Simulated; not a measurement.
The elements of this relaxed trial crystal are hidden behind letters.

```
lattice vectors (Å)
   0.0000    2.7243    2.5058
   2.3417    0.0000    2.5058
   2.3417    2.7243    0.0000
fractional positions
X 0.1508 0.1508 0.8492
Z 0.8758 0.8758 0.6242
Z 0.3758 0.3758 0.1242
Z 0.5914 0.5914 0.4086
```

Theory: DFT PBE, scalar-relativistic, plane waves, PAW. Plane waves to 420 eV, a 12×12×12 mesh through Γ for the 4-atom cell and 0.02 eV Gaussian smearing; no spin polarisation.

```
Space group                                 : Fmm2 (No. 42)
Conventional cell                           : a = 4.683 Å, b = 5.449 Å, c = 5.012 Å
Volume per atom                             : 7.99 Å³
Density                                     : 9.24 g/cm³
Formation energy                            : −0.477 eV/atom
Gap on the 12×12×12 mesh of the 4-atom cell : 0.11 eV
```

Energies are uncorrected and count from the elements' standard states at the same level.

Q: X is a lanthanide and Z is an s-block element of period 1. Which elements are they?

A: X = Lu, Z = H, so the formula is LuH3. Density times volume gives a mean mass of 9.24 × 7.99/1.6605 = 44.5 u per atom, and this set has 44.5 u. Among the elements that the hints allow, noble gases aside, only these give it. Lu is surrounded by 11 H at 2.12–2.36 Å; H on a site of symmetry 2 has 2 H at 2.10 Å, 2 Lu at 2.12 Å, 2 Lu at 2.26 Å, 4 H at 2.29–2.34 Å, 2 H at 2.51 Å and 2 H at 2.72 Å; H on a site of symmetry mm2 has 4 H at 2.10 Å, 1 Lu at 2.21 Å, 4 H at 2.29 Å and 2 Lu at 2.36 Å.

Kohn–Sham gaps at this level usually fall short of measured ones. A structure relaxed within its symmetry needn't be a true minimum. Another cell of the same search, in P6_3/mmc, lies 89 meV/atom lower, so this cell isn't the stable form at this level. Small gaps are read on the mesh alone, and bands can cross between its points.

Time and hardware: 4 of the runs behind this (inputs of 4 to 8 atoms; 1 unconverged or failed) lasted 13 to 72 s of wall time each, on one thread of AMD EPYC 9R45 (Zen 5). Launch command: `dft run input.yaml --threads 1 --pin off --max-ram 2560MiB --backend cpu --events-out ev --progress --plain --runs-dir out`. The hosts were shared, so the times are rough. The program was a development build.
